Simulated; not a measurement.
Input

```yaml
crystal:
  lattice:
    - [3.7058308265, 0.0, 0.0]
    - [-1.8529154133, 3.2093436379, 0.0]
    - [0.0, 0.0, 12.0878167856]
  atoms:
    - { symbol: Nd, position: [0.0, 1.0, 0.0], spin: 3.982 }
    - { symbol: Nd, position: [1.0, 1.0, 0.5], spin: 3.982 }
    - { symbol: Nd, position: [0.3333333333, 0.6666666667, 0.75], spin: 3.767 }
    - { symbol: Nd, position: [0.6666666667, 0.3333333333, 0.25], spin: 3.767 }
hamiltonian:
  xc: r2scan
  pseudopotentials:
    kind: paw
    paw:
      Nd: "pseudopotentials/Nd.paw"
basis:
  ecutwfc: 500
  fft_grid_basis: typed
kpoints:
  mp_grid: { grid: [13, 13, 4], shift: [0, 0, 0] }
magnetization:
  spin_polarized: true
scf:
  occupations: { method: fermi_dirac, width: 0.05 }
  lower_state_search: "off"
output:
  stress: true
```

Terminal output

```
band count auto-derived: 59, from the close of a first SCF at 43 (N_el = 56.0; filled up to band 28; 43 by the electrons, moments and atoms)
Engine: dft, aarch64-unknown-linux-gnu
Pseudopotentials: kind: paw
Pseudopotential: Nd, paw, valence charge 14, recommended cutoff 500 eV (meta_gga) 
Functional definition: r2SCAN
  parameter k0 = 0.174
  parameter k1 = 0.065
  parameter a1 = 4.9479
  exchange = r2scan_x(k0 = k0, k1 = k1, a1 = a1)
  correlation = r2scan_c
Crystal: 4 atoms, lattice volume = 143.764 Å³
Basis set: ecut = 500 eV, 3645 PW (Γ), exchange–correlation on 120×120×360 points (64 copies of the dense FFT grid, shifted against one another)
Bands: 43, of which v1, the nominal top of the filled ones, is band 28 counted from 1 (27 counted from 0)
Symmetry: 24 space group operations
Space group: P63/mmc (ITA 194), of the structure as read, at distance tolerance 5.2e-5 Å
Magnetic group: BNS 194.263 (UNI 1493), of the structure as read, at distance tolerance 5.2e-5 Å
k-points: 63 of 676
Non-local potential: Nd, projectors of the file, l = 0: 3, l = 1: 2, l = 2: 2, l = 3: 3
PAW form: soft (Blöchl's): semilocal exchange-correlation on the pseudo side does not see the compensation charge
PAW frozen core: Nd, regenerated for the run's functional (the file was generated under x = pbe(κ = 0.804, μ = 0.2195149727645171), c = pbe(β = 0.06672455060314922))
PAW one-centre angular grid: Nd, 2702 points (default); XC on 224 Gauss nodes
Initial density: superposition of atomic densities (chi_scale 0.1, normalization cell)
Starting moments: Σ|m| = 15.498 μB on 4 of 4 sites
Initial wavefunctions: pseudopotential atomic-orbital guess
Functional: x = r2scan, c = r2scan; τ floored in thin density (d = 2e-4 eV/Å³)
SCF iter   1: F=-29369.266887 eV  HF=-29368.789948 eV  |F-HF|=4.77e-1  |Δ(HF+E_count)|=         —  Δρ=1.64e-1 (↑1.64e-1 ↓1.44e-1)  dr2=5.76e0  dr2_τ=4.35e-1  dr2_m=3.04e1  M=17.912 μB ∫|m|=17.912 μB  β_m=1.00  ethr=3.10e-3  ⟨swp⟩=7.4  Hψ=24087  notcnv=0
spin=Collinear: Kerker preconditioning applied to the charge; magnetization (m = ρ↑ − ρ↓) channel mixes plain (no charge-response kernel on spin).
SCF iter   2: F=-28914.887273 eV  HF=-29370.307662 eV  |F-HF|=4.55e2  |Δ(HF+E_count)|=    1.52e0  Δρ=4.59e-1 (↑4.59e-1 ↓1.68e-2)  dr2=4.57e2  dr2_τ=4.94e-1  dr2_m=7.17e1  M=17.641 μB ∫|m|=17.641 μB  β_m=0.30  ethr=3.10e-3  ⟨swp⟩=5.6  Hψ=20143  notcnv=0  defer=375  κ⁻¹=1.0e0(r=1)
SCF iter   3: F=-28996.201223 eV  HF=-29374.327576 eV  |F-HF|=3.78e2  |Δ(HF+E_count)|=    4.02e0  Δρ=3.80e-1 (↑3.80e-1 ↓5.00e-2)  dr2=3.70e2  dr2_τ=6.07e-1  dr2_m=4.17e1  M=17.999 μB ∫|m|=17.999 μB  β_m=0.30  ethr=3.10e-3  ⟨swp⟩=9.6  Hψ=24802  notcnv=0  defer=223  κ⁻¹=2.6e-4(r=2)
...
SCF converged after 81 iterations (79 of them on 43 bands)
Magnetization: 16.7134 μB (36.3567 up, 19.6433 down)
Absolute magnetization: 16.9422 μB (∫|ρ↑−ρ↓|, with the PAW one-centre terms)
Spin contamination: 0.2149 ħ² per cell (⟨S²⟩ above its minimum at these occupations)
Per-site moments (μB) at R_I (Å): [(3.959503158629676, 1.5273608115025057), (3.9595031586296776, 1.527360811502506), (3.713892126737165, 1.5273608115025057), (3.7138921267371665, 1.527360811502506)]
Free energy (F): -29381.038192 eV
Harris-Foulkes:  -29381.038192 eV  (|F-HF|=3.36e-8)
Internal energy: -29380.965602 eV  (E = F + TS)
E sigma→0 (E₀):  -29381.001897 eV
Entropy (-TS):   -0.072590 eV (-18.147 meV/atom)
Fermi energy:    11.466260 eV
--- Per-component energies (eV) ---
  E_band       = -140.055881
  E_kinetic    = 1422.480063
  E_local      = -3144.550490  (includes V_loc(G=0)·N_el)
  E_nonlocal   = 213.593254
  E_hartree    = 1236.130242
  E_xc         = -861.012165
  E_vxc        = -1069.681831  (∫ρ·V_xc dr)
  E_paw        = -23308.036214  (= ΣΔE_a)
  E_vpaw       = -90.859852  (= ΣTr[D̂ρ^β])
  E_aug_tail   = 0.000000  (compensation charges beyond the density's cutoff)
  E_vtau       = 56.703591  (kinetic-family band-sum trace: ∫τ·v_τ [+ j·A + Jᵃ·Aᵃ] dr)
  E_ewald      = -4940.134567
  E_core_change = 0.564276  (= ΣΔE_core)
  E_smearing   = -0.072590  (= −TS)
  E_closure    = 0.000000  (closes the sum)
  Σ components = -29381.038192   (vs F -29381.038192, Δ=0.00e0)
--- Stress (GPa, compression-positive) ---
        0.699808       0.000000       0.000000
       -0.000000       0.699808       0.000000
        0.000000       0.000000       0.858989
  P = ⅓ Tr σ = 0.7529 GPa (7.529 kbar)
--- Band table (eV; the first three rows and the last of 126) ---
  k-point 0 ↑: bands = ["-27.4388", "-27.4248", "-27.1535", "-27.1384", "-8.6727", "-8.2317", "-8.0737", "-7.7954", "-7.7954", "-7.7771", "-7.7771", "-7.5763", "-7.5435", "-7.5435", "-7.5239", "-7.5239", "7.0337", "8.4015", "8.5837", "9.0374", "9.8308", "9.8308", "9.9136", "9.9136", "9.9209", "9.9209", "10.2956", "10.2956", "10.3518", "10.3518", "10.5760", "10.5761", "11.1781", "11.3764", "11.6761", "11.6987", "11.6987", "11.7291", "11.7291", "11.8318", "11.9300", "11.9597", "12.5156", "12.6966", "12.6966", "12.8264", "12.8569", "12.8569", "12.8656", "12.8656", "12.8751", "12.8751", "12.9878", "13.1884", "13.3328", "13.4362", "13.4362", "13.4858", "13.4858"]
  k-point 1 ↑: bands = ["-27.4368", "-27.4269", "-27.1512", "-27.1405", "-8.6357", "-8.3699", "-7.9274", "-7.7929", "-7.7929", "-7.7800", "-7.7800", "-7.6217", "-7.5404", "-7.5404", "-7.5266", "-7.5266", "7.1517", "7.9675", "8.8765", "9.0427", "9.8308", "9.8308", "9.9146", "9.9146", "9.9198", "9.9198", "10.3035", "10.3035", "10.3432", "10.3432", "10.5760", "10.5761", "11.2339", "11.3641", "11.7030", "11.7030", "11.7244", "11.7244", "11.7884", "11.9276", "11.9314", "11.9769", "12.3996", "12.6415", "12.7031", "12.7031", "12.7766", "12.7766", "12.9303", "12.9303", "12.9797", "12.9797", "13.0726", "13.1812", "13.3396", "13.3600", "13.3600", "13.4106", "13.4106"]
  k-point 2 ↑: bands = ["-27.4320", "-27.4320", "-27.1458", "-27.1458", "-8.5294", "-8.5294", "-7.7866", "-7.7866", "-7.7866", "-7.7866", "-7.7480", "-7.7480", "-7.5333", "-7.5333", "-7.5333", "-7.5333", "7.4851", "7.4851", "9.0237", "9.0237", "9.8308", "9.8308", "9.9171", "9.9171", "9.9171", "9.9171", "10.3229", "10.3229", "10.3229", "10.3229", "10.5761", "10.5761", "11.3198", "11.3198", "11.7135", "11.7135", "11.7135", "11.7135", "11.9127", "11.9127", "12.1432", "12.1432", "12.2547", "12.2547", "12.7271", "12.7271", "12.7271", "12.7271", "13.0376", "13.0376", "13.0376", "13.0376", "13.1489", "13.1489", "13.2895", "13.2895", "13.2895", "13.2895", "13.3797"]
  k-point 62 ↓: bands = ["-25.5545", "-25.5545", "-25.1732", "-25.1732", "-7.1354", "-7.1354", "-7.0169", "-7.0169", "-6.7745", "-6.7745", "-6.5708", "-6.5708", "-6.3973", "-6.3973", "-6.3231", "-6.3231", "10.9291", "10.9291", "11.5468", "11.5468", "12.1908", "12.1908", "12.6062", "12.6062", "13.4742", "13.4742", "13.4976", "13.4976", "13.7211", "13.7211", "13.9389", "13.9389", "14.0648", "14.0648", "14.0791", "14.0791", "14.1579", "14.1579", "14.2006", "14.2006", "14.4266", "14.4266", "14.5073", "14.5073", "14.5380", "14.5380", "14.6948", "14.6948", "14.8071", "14.8071", "14.9213", "14.9213", "15.0385", "15.0385", "15.1407", "15.1407", "15.6630", "15.6630", "16.4316"]
```

Launched by

```sh
dft run input.yaml --threads 4 --pin off --max-ram 8192MiB --backend cpu --events-out ev --progress --plain --runs-dir out
```

On 4 threads of Arm Neoverse V1 (shared host) this took about 760 s of wall time and 2700 s of CPU time, with 2.6 GiB at the peak.

With an open f shell the SCF can settle in more than one state.
